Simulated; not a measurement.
Method: DFT PBE, scalar-relativistic, plane waves, PAW. The screen uses 420 eV, coarse Γ-centred meshes (up to 0.6 Å⁻¹ on the start cell), Gaussian smearing of 0.2 eV, tolerances of 0.08 eV/Å and 0.8 GPa and 16 steps at most, with the symmetry of each start kept. No spin polarisation. Energies are free energies per atom, good to about 0.1 eV/atom between metallic cells, end volumes are rough, and groups of ends are read at 0.1 Å.

Two trial cells of Tl₄Te, not yet relaxed:

A.

```cif
data_structure
_symmetry_space_group_name_H-M 'R-3m:H'
_symmetry_Int_Tables_number 166
_cell_length_a 6.4897
_cell_length_b 6.4897
_cell_length_c 14.6990
_cell_angle_alpha 90.000
_cell_angle_beta 90.000
_cell_angle_gamma 120.000
_cell_volume 536.13
loop_
_atom_site_label
_atom_site_type_symbol
_atom_site_symmetry_multiplicity
_atom_site_Wyckoff_symbol
_atom_site_fract_x
_atom_site_fract_y
_atom_site_fract_z
_atom_site_occupancy
Tl1 Tl 6 c 0.33333 0.66667 0.77079 1
Tl2 Tl 6 c 0.33333 0.66667 0.34837 1
Te1 Te 3 b 0.33333 0.66667 0.16667 1
```

B.

```cif
data_structure
_symmetry_space_group_name_H-M 'P6/mmm'
_symmetry_Int_Tables_number 191
_cell_length_a 8.5330
_cell_length_b 8.5330
_cell_length_c 5.9299
_cell_angle_alpha 90.000
_cell_angle_beta 90.000
_cell_angle_gamma 120.000
_cell_volume 373.92
loop_
_atom_site_label
_atom_site_type_symbol
_atom_site_symmetry_multiplicity
_atom_site_Wyckoff_symbol
_atom_site_fract_x
_atom_site_fract_y
_atom_site_fract_z
_atom_site_occupancy
Tl1 Tl 6 m 0.82901 0.65802 0.50000 1
Tl2 Tl 1 a 0.00000 0.00000 0.00000 1
Tl3 Tl 1 b 0.00000 0.00000 0.50000 1
Te1 Te 2 c 0.33333 0.66667 0.00000 1
```

Question: Does the order of the two change on relaxation?

Answer: As given, A is lower by 1.38 eV/atom. Relaxed, A is lower by 0.20 eV/atom, so the order holds. A goes from R-3m at 35.7 Å³/atom to R-3m at 32.4 Å³/atom and gains 0.25 eV/atom. B goes from P6/mmm at 37.4 Å³/atom to P6/mmm at 39.8 Å³/atom and gains 1.43 eV/atom. The closest pair in A goes from Tl–Te at 2.67 Å to Tl–Te at 3.17 Å. The closest pair in B goes from Tl–Tl at 2.53 Å to Tl–Tl at 2.92 Å. At the end: counting Tl atoms around Te (those within 1.25 times the shortest such distance or 1.15 times the sum of covalent radii; a plus sign parts nearer from farther groups; the shortest distance is added where it is long for a bond), A has Te 2+6 and B has Te 6 from 3.5 Å.

These runs have no spin–orbit coupling, which can matter for Te and Tl.

Run times: of two of the runs behind this (PBE cell relaxation; inputs of 5 to 10 atoms), the shorter took 17 s of wall time and the longer 75 s, on one thread of Arm Neoverse V1. Launch command: `dft run input.yaml --threads 1 --pin off --max-ram 2560MiB --backend cpu --events-out ev --progress --plain --runs-dir out`. The hosts were shared, and the program was a development build.
